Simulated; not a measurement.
# Settings compared: NiO

The command:

```bash
dft run input.yaml --threads 1 --pin off --max-ram 2560MiB --backend cpu --events-out ev --progress --plain --runs-dir out
```

input.yaml:

```yaml
crystal:
  lattice:
    - [4.22491058, 2.11245529, 2.11245529]
    - [2.11245529, 4.22491058, 2.11245529]
    - [2.11245529, 2.11245529, 4.22491058]
  atoms:
    - { symbol: Ni, position: [0.0, 0.0, 0.0], spin: 1.6 }
    - { symbol: Ni, position: [0.5, 0.5, 0.5], spin: -1.6 }
    - { symbol: O, position: [0.25, 0.25, 0.25] }
    - { symbol: O, position: [0.75, 0.75, 0.75] }
kpoints:
  mp_grid: { grid: [7, 7, 7], shift: [0, 0, 0] }
magnetization:
  spin_polarized: true
scf:
  occupations: { method: fermi_dirac, width: 0.0235 }
hamiltonian:
  pseudopotentials: { kind: paw }
  xc: r2scan
basis:
  ecutwfc: 500
output:
  forces: true
  stress: true
  eigenvalues: true
relax:
  max_steps: 40
  cell: {}
```

Origin of the cell: a known structure type with other elements, at an estimated volume, so it need not be a known compound.

Output of this run (shortened):

```
SCF iter   1: F=—  HF=-12824.026052 eV  Δρ=1.27e-1  dr2=1.44e1  dr2_τ=2.50e-2  dr2_m=4.82e-1  M=0.000 μB ∫|m|=2.680 μB
SCF iter   2: F=—  HF=-12825.969421 eV  Δρ=6.61e-2  dr2=1.53e0  dr2_τ=8.91e-2  dr2_m=7.01e-1  M=0.000 μB ∫|m|=3.357 μB  defer=101  κ⁻¹=1.0e0(r=1)
SCF iter   3: F=—  HF=-12826.041932 eV  Δρ=4.33e-2  dr2=2.80e-1  dr2_τ=1.67e-2  dr2_m=3.59e-1  M=0.000 μB ∫|m|=3.300 μB  defer=114  κ⁻¹=7.8e-3(r=2)
SCF iter   4: F=—  HF=-12827.310523 eV  Δρ=2.61e-2  dr2=4.91e-2  dr2_τ=3.19e-3  dr2_m=1.83e-1  M=0.000 μB ∫|m|=3.527 μB  defer=119
SCF iter   5: F=—  HF=-12827.250436 eV  Δρ=2.07e-2  dr2=4.23e-1  dr2_τ=4.11e-3  dr2_m=1.93e-2  M=0.000 μB ∫|m|=3.417 μB  defer=123
[… 3 lines left out …]
SCF iter   9: F=—  HF=-12827.169250 eV  Δρ=2.57e-4  dr2=1.09e-5  dr2_τ=4.01e-7  dr2_m=1.90e-5  M=0.000 μB ∫|m|=3.485 μB  defer=123  κ⁻¹=7.5e-6(r=4)
SCF iter  10: F=—  HF=-12827.169262 eV  Δρ=7.09e-5  dr2=3.94e-6  dr2_τ=8.28e-8  dr2_m=7.62e-7  M=0.000 μB ∫|m|=3.486 μB  defer=123  κ⁻¹=4.8e-7(r=5)
SCF iter  11: F=—  HF=-12827.169269 eV  Δρ=4.07e-5  dr2=2.94e-7  dr2_τ=1.41e-8  dr2_m=4.08e-7  M=0.000 μB ∫|m|=3.486 μB  defer=123  κ⁻¹=1.8e-7(r=6)
SCF iter  12: F=—  HF=-12827.169270 eV  Δρ=8.82e-6  dr2=1.86e-9  dr2_τ=8.36e-10  dr2_m=2.52e-8  M=0.000 μB ∫|m|=3.486 μB  defer=123  κ⁻¹=1.9e-8(r=7)
SCF iter  13: F=-12827.169270 eV  HF=-12827.169270 eV  Δρ=8.62e-6  dr2=2.08e-8  dr2_τ=4.90e-10  dr2_m=1.82e-8  M=0.000 μB ∫|m|=3.486 μB
relax step   1: F+E_penalty+E_count = -12827.169270 eV  Δ(F+E_penalty+E_count) = +0.000e0 eV  max|allowed force component| = 0.0 eV/Å  Δτ_max = 0.0000 Å  P = -8.767 GPa  Ω = 37.707 Å³  (13 SC […]
relax step   2: F+E_penalty+E_count = -12827.207686 eV  Δ(F+E_penalty+E_count) = -3.842e-2 eV  max|allowed force component| = 0.0 eV/Å  Δτ_max = 0.0000 Å  P = -4.215 GPa  Ω = 36.806 Å³  energ […]
relax step   3: F+E_penalty+E_count = -12827.218870 eV  Δ(F+E_penalty+E_count) = -1.118e-2 eV  max|allowed force component| = 0.0 eV/Å  Δτ_max = 0.0000 Å  P = +0.347 GPa  Ω = 36.010 Å³  energ […]
relax step   4: F+E_penalty+E_count = -12827.218836 eV  Δ(F+E_penalty+E_count) = +3.408e-5 eV  max|allowed force component| = 0.0 eV/Å  Δτ_max = 0.0000 Å  P = -0.002 GPa  Ω = 36.067 Å³  energ […]
relax step   5: F+E_penalty+E_count = -12827.216179 eV  Δ(F+E_penalty+E_count) = +2.657e-3 eV  max|allowed force component| = 0.0 eV/Å  Δτ_max = 0.0000 Å  P = -0.014 GPa  Ω = 36.067 Å³  stress off target by 1.50e-2 GPa […]
SCF 5 converged in 13 iterations: F = -12827.216179 eV  dr2 = 4.05e-12
basis re-selected at this cell: Δ(F+E_penalty+E_count) = +2.657e-3 eV, ΔP = -0.013 GPa vs the last step (what re-selecting the basis moved, of the pressure what is left beyond the Pulay corre […]
SCF converged after 13 iterations
Stability not checked: this state was not tested for a lower state beside it, because the mixer in use, unlike msr1, does not test its closes by its own steps (another_mixer; see scf.mixing.algorithm and scf.lower_state_search)
Magnetization: 0.0000 μB (24.0000 up, 24.0000 down)
Absolute magnetization: 3.4563 μB (∫|ρ↑−ρ↓|, with the PAW one-centre terms)
Spin contamination: 1.8039 ħ² per cell (⟨S²⟩ above its minimum at these occupations)
Per-site moments (μB) at R_I (Å): [(1.572066, 0.858571), (-1.572066, 0.858571), (1.927e-16, 0.858571), (-2.229e-16, 0.858571)]
Free energy (F): -12827.216179 eV
Harris-Foulkes:  -12827.216179 eV  (|F-HF|=0.00e0)
Internal energy: -12827.216179 eV  (E = F + TS)
E sigma→0 (E₀):  -12827.216179 eV
Fermi energy:    14.757783 eV
--- Per-component energies (eV) ---
  E_band       = -711.404686
  E_kinetic    = 904.583803
  E_local      = -7971.998486  (includes V_loc(G=0)·N_el)
  E_nonlocal   = 1393.799374
  E_hartree    = 3288.306783
  E_xc         = -300.053019
  E_vxc        = -436.509850  (∫ρ·V_xc dr)
  E_paw        = -3617.441963  (= ΣΔE_a)
  E_vpaw       = -1206.740106  (= ΣTr[D̂ρ^β])
  E_aug_tail   = 0.002095  (compensation charges beyond the density's cutoff)
  E_vtau       = 28.845080  (kinetic-family band-sum trace: ∫τ·v_τ [+ j·A + Jᵃ·Aᵃ] dr)
  E_ewald      = -6523.750745
  E_core_change = -0.664019  (= ΣΔE_core)
  E_smearing   = -0.000000  (= −TS)
  Σ components = -12827.216179   (vs F -12827.216179, Δ=0.00e0)
--- Forces (eV/Å), atoms counted from 1 ---
  atom   1  Ni    -0.000000     0.000000    -0.000000
  atom   2  Ni     0.000000     0.000000    -0.000000
  atom   3  O     -0.000000    -0.000000    -0.000000
  atom   4  O      0.000000     0.000000     0.000000
  max |Σ_I F_I| component: 0.0 eV/Å
--- Stress (GPa, compression-positive) ---
       -0.014459       0.000541       0.000541
        0.000541      -0.014459       0.000541
        0.000541       0.000541      -0.014459
  P = ⅓ Tr σ = -0.0145 GPa (-0.145 kbar)
--- Relaxed structure (4 steps of the walk, 4 accepted, 1 SCFs on fresh bases) ---
  F+E_penalty+E_count = -12827.216179 eV   max|allowed force component| = 0.0 eV/Å   (the final SCF, on the basis selected at the relaxed cell)
  cell:  # Å, volume = 36.0672 Å³
    - [4.156865, 2.072535, 2.072535]
    - [2.072535, 4.156865, 2.072535]
    - [2.072535, 2.072535, 4.156865]
  atoms:
    - { symbol: Ni, position: [0.0, 0.0, 0.0] }
    - { symbol: Ni, position: [0.5, 0.5, 0.5] }
    - { symbol: O, position: [0.250000, 0.250000, 0.25] }
    - { symbol: O, position: [0.750000, 0.750000, 0.75] }
```

The same input was run again with these changes:

1. `kpoints.mp_grid.grid` [7, 7, 7] → [2, 2, 2]
2. `scf.occupations.method` fermi_dirac → cold; `scf.occupations.width` 0.0235 → 0.01; `accuracy` default → medium; `basis.ecutwfc` 500 → "500 eV"
3. `scf.algorithm` default → density_mixing
4. `basis.ecutwfc` 500 → "40 Ry/bohr"; `scf.max_iter` default → 80

| run | end | SCF iterations | volume (Å³/atom) | max force component (eV/Å) | moment (μB) | ΔE(σ→0) (meV/atom) |
| --- | --- | --- | --- | --- | --- | --- |
| base | converged | 51 | 9.02 | 0.000 | 0.00 | 0 |
| 1 | converged | 76 | 8.92 | 0.000 | 0.00 | 85.22 |
| 2 | converged | 43 | 9.02 | 0.000 | 0.00 | 0.00 |
| 3 | converged | 51 | 9.02 | 0.000 | 0.00 | 0.00 |
| 4 | input refused | 0 | – | – | – | – |

Energies are compared only where functional, datasets, charge and starting cell are the same.

Not properties of the system: run 1 (too coarse or loose: `kpoints.mp_grid.grid` = [2, 2, 2]).

Caveats of the base run: one start, so the magnetic state may not be the lowest; the relaxation held the start's symmetry, so the end may be a saddle point.

The base run took 59 s on 1 thread of Arm Neoverse V1, on a shared host, peak memory 0.51 GiB, from the program's own first density.
